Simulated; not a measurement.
Here are 2 structures of MoS2, each relaxed with r2SCAN (a plane-wave code). Simulated, non-magnetic, generated structures, which need not be known phases.

- 1T monolayer: the sheet's in-plane cell has a = 3.214 Å, b = 3.214 Å (γ = 120.0°), and its outermost atoms lie 3.11 Å apart along the normal. Mo has 6 S at 2.42 Å; S has 3 Mo at 2.42 Å.
- 2H monolayer: the sheet's in-plane cell has a = 3.184 Å, b = 3.184 Å (γ = 120.0°), and its outermost atoms lie 3.10 Å apart along the normal. Mo has 6 S at 2.41 Å; S has 3 Mo at 2.41 Å.

(1) Which is lowest in energy with r2SCAN, and by how much?

(2) Does the order change among the functionals that relaxed these cells?

(3) What gaps does r2SCAN give on these cells?

(4) What gaps does PBE give on these cells?

Results:

(1) Among these cells the lowest with r2SCAN is 2H monolayer, 306 meV an atom below the next, 1T monolayer. Other structures, not computed here, could lie lower.

(2) Not for the lowest cell. PBE agrees on the lowest cell. PBE: 1T monolayer 282, 2H monolayer 0 meV an atom.

(3) 1T monolayer: none (overlap 1.00); 2H monolayer: 1.67 i (Γ → K) (eV; d direct, i indirect).

(4) 1T monolayer: none (overlap 0.87); 2H monolayer: 1.59 i (Γ → K) (eV; d direct, i indirect).

Spin-orbit coupling is left out.

Where bands overlap the cell is a metal at that level, and these k meshes limit energies, forces and stress.

Timing: 8 timed runs behind this (inputs of 3 atoms) needed 3.8 to 37 s of wall time each (median 11 s), on 2 threads of AMD EPYC 7R13 (Zen 3), plus one NVIDIA H100 GPU for 4 of the runs. Among them: PBE band structure (2 runs), 3.8 to 5.4 s each on 2 threads; PBE relaxation (2 runs), 21 to 37 s each on one NVIDIA H100 GPU, with 2 threads. Each time covers all that its run computed. The hosts were shared with other jobs. The program was a development build.
